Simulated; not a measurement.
Method: DFT PBE, scalar-relativistic, plane waves, PAW. Several structures of SnAs2 were relaxed, and the powder pattern of one of them was computed from 10° to 70° in 2θ (λ = 1.5406 Å; lines under 1 % are left out).

Cu Kα1 powder pattern (kinematic, no thermal factors).
2θ (°) (relative intensity): 21.96 (6), 24.11 (1), 32.84 (100), 38.53 (63), 45.97 (1), 49.38 (10), 51.51 (28), 54.66 (1), 64.32 (27), 66.13 (26), 69.71 (11)

Task: Which structure gives it?
A.

```
Sn As
1.0
    -1.78704    1.78704    5.30975
     1.78704   -1.78704    5.30975
     1.78704    1.78704   -5.30975
Sn As
1 2
Direct
  0.00000 0.00000 0.00000
  0.30060 0.30060 0.00000
  0.69940 0.69940 0.00000
```

B.

```
Sn As
1.0
     0.00000    3.36942    3.36942
     3.36942    0.00000    3.36942
     3.36942    3.36942    0.00000
Sn As
1 2
Direct
  0.00000 0.00000 0.00000
  0.50000 0.50000 0.50000
  0.25000 0.25000 0.25000
```

C.

```
Sn As
1.0
     4.66919    0.00000    0.00000
    -2.33459    4.04363    0.00000
     0.00000    0.00000    3.68818
Sn As
1 2
Direct
  0.00000 0.00000 0.50000
  0.33333 0.66667 0.00000
  0.66667 0.33333 0.00000
```

D.

```
Sn As
1.0
     0.00000    3.37324    3.37324
     3.37324    0.00000    3.37324
     3.37324    3.37324    0.00000
Sn As
1 2
Cartesian
  0.0000 0.0000 0.0000
  1.6866 1.6866 1.6866
  5.0599 5.0599 5.0599
```

Result: C. Its strongest line, at 2θ = 32.84°, has d = λ/(2 sin θ) = 2.725 Å and is the (1 0 1) reflection of the conventional P6/mmm cell with a = 4.669 Å, c = 3.688 Å. The others have their strongest lines at 35.7° (A); 37.7° (B); 37.7° (D).

The cells needn't be stable.
